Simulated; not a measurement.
Input

```yaml
crystal:
  lattice:
    - [5.4513978575, 0.0, 0.0]
    - [0.0, 5.4513978575, 0.0]
    - [0.0, 0.0, 5.4513978575]
  atoms:
    - { symbol: Li, position: [1.0, 1.0, 1.0] }
    - { symbol: Li, position: [0.5, 0.5, 0.5] }
    - { symbol: Li, position: [0.25, 1.0, 0.5] }
    - { symbol: Li, position: [0.75, 1.0, 0.5] }
    - { symbol: Li, position: [0.5, 0.25, 1.0] }
    - { symbol: Li, position: [0.5, 0.75, 0.0] }
    - { symbol: Li, position: [0.0, 0.5, 0.25] }
    - { symbol: Li, position: [0.0, 0.5, 0.75] }
hamiltonian:
  xc: pbe
  pseudopotentials:
    kind: paw
    paw:
      Li: "pseudopotentials/Li.paw"
basis:
  ecutwfc: 420
  fft_grid_basis: typed
kpoints:
  mp_grid: { grid: [6, 6, 6], shift: [0, 0, 0] }
magnetization:
  spin_polarized: false
scf:
  occupations: { method: fermi_dirac, width: 0.1 }
```

Terminal output

```
Engine: dft, x86_64-unknown-linux-gnu
Pseudopotentials: kind: paw
Pseudopotential: Li, paw, valence charge 3, recommended cutoff 420 eV (normal) 
Functional definition: PBE
  parameter kappa = 0.804
  parameter beta = 0.06672455060314922
  exchange = pbe_x(kappa = kappa, mu = beta*pi^2/3)
  correlation = pbe_c(beta = beta)
Crystal: 8 atoms, lattice volume = 162.003 Å³
Basis set: ecut = 420 eV, 3119 PW (Γ)
Bands: 20, of which v1, the nominal top of the filled ones, is band 12 counted from 1 (11 counted from 0)
Symmetry: 48 space group operations
Space group: Pm-3n (ITA 223), of the structure as read, at distance tolerance 5.5e-5 Å
k-points: 20 of 216
Non-local potential: Li, projectors of the file, l = 0: 3, l = 1: 2, l = 2: 1
PAW form: soft (Blöchl's): semilocal exchange-correlation on the pseudo side does not see the compensation charge
PAW one-centre angular grid: Li, 110 points (default); XC on 64 Gauss nodes
Initial density: superposition of atomic densities (neutral atoms: chi_scale 0, normalization atom), corrected by the library's trained network
Initial wavefunctions: pseudopotential atomic-orbital guess
Functional: x = pbe(κ = 0.804, μ = 0.2195149727645171), c = pbe(β = 0.06672455060314922)
SCF iter   1: F=—  HF=-1637.428834 eV  |F-HF|=—  |Δ(HF+E_count)|=         —  Δρ=6.34e-4  dr2=1.19e-3  ethr=1.77e-3  ⟨swp⟩=5.2  Hψ=1843  notcnv=0
SCF iter   2: F=—  HF=-1637.428128 eV  |F-HF|=—  |Δ(HF+E_count)|=   7.05e-4  Δρ=4.37e-4  dr2=5.94e-4  ethr=4.95e-6  ⟨swp⟩=1.2  Hψ=573  notcnv=0
SCF iter   3: F=—  HF=-1637.428116 eV  |F-HF|=—  |Δ(HF+E_count)|=   1.26e-5  Δρ=7.29e-5  dr2=1.99e-5  ethr=2.47e-6  ⟨swp⟩=1.1  Hψ=415  notcnv=0
SCF iter   4: F=—  HF=-1637.428114 eV  |F-HF|=—  |Δ(HF+E_count)|=   1.89e-6  Δρ=2.09e-5  dr2=8.74e-7  ethr=8.31e-8  ⟨swp⟩=2.0  Hψ=469  notcnv=0
iter 5 did not close the SCF: its close was put off for the readings that it lacked (scf_convergence_deferred on its scf_iter line)
SCF iter   5: F=-1637.428114 eV  HF=-1637.428114 eV  |F-HF|=8.71e-9  |Δ(HF+E_count)|=   5.82e-8  Δρ=3.79e-6  dr2=3.59e-8  ethr=3.64e-9  ⟨swp⟩=2.5  Hψ=661  notcnv=0
SCF iter   6: F=-1637.428114 eV  HF=-1637.428114 eV  |F-HF|=3.66e-10  |Δ(HF+E_count)|=   3.67e-9  Δρ=6.87e-7  dr2=8.56e-10  ethr=1.50e-10  ⟨swp⟩=1.0  Hψ=1165  notcnv=0
SCF 1 converged in 6 iterations: F = -1637.428114 eV  dr2 = 8.56e-10
SCF converged after 6 iterations
Free energy (F): -1637.428114 eV
Harris-Foulkes:  -1637.428114 eV  (|F-HF|=3.66e-10)
Internal energy: -1637.300155 eV  (E = F + TS)
E sigma→0 (E₀):  -1637.364134 eV
Entropy (-TS):   -0.127959 eV (-15.995 meV/atom)
Fermi energy:    1.023811 eV
--- Per-component energies (eV) ---
  E_band       = -730.943343
  E_kinetic    = 169.708140
  E_local      = -1058.783939  (includes V_loc(G=0)·N_el)
  E_nonlocal   = -265.950150
  E_hartree    = 314.440425
  E_xc         = -80.558289
  E_vxc        = -103.700353  (∫ρ·V_xc dr)
  E_paw        = -168.095053  (= ΣΔE_a)
  E_vpaw       = -101.097548  (= ΣTr[D̂ρ^β])
  E_aug_tail   = -0.000014  (compensation charges beyond the density's cutoff)
  E_ewald      = -548.061275
  E_smearing   = -0.127959  (= −TS)
  E_closure    = -0.000000  (closes the sum)
  Σ components = -1637.428114   (vs F -1637.428114, Δ=0.00e0)
```

The run behind this (8 atoms in its input) took 3.3 s of wall time on 2 threads (processor not recorded). The program was a development build.
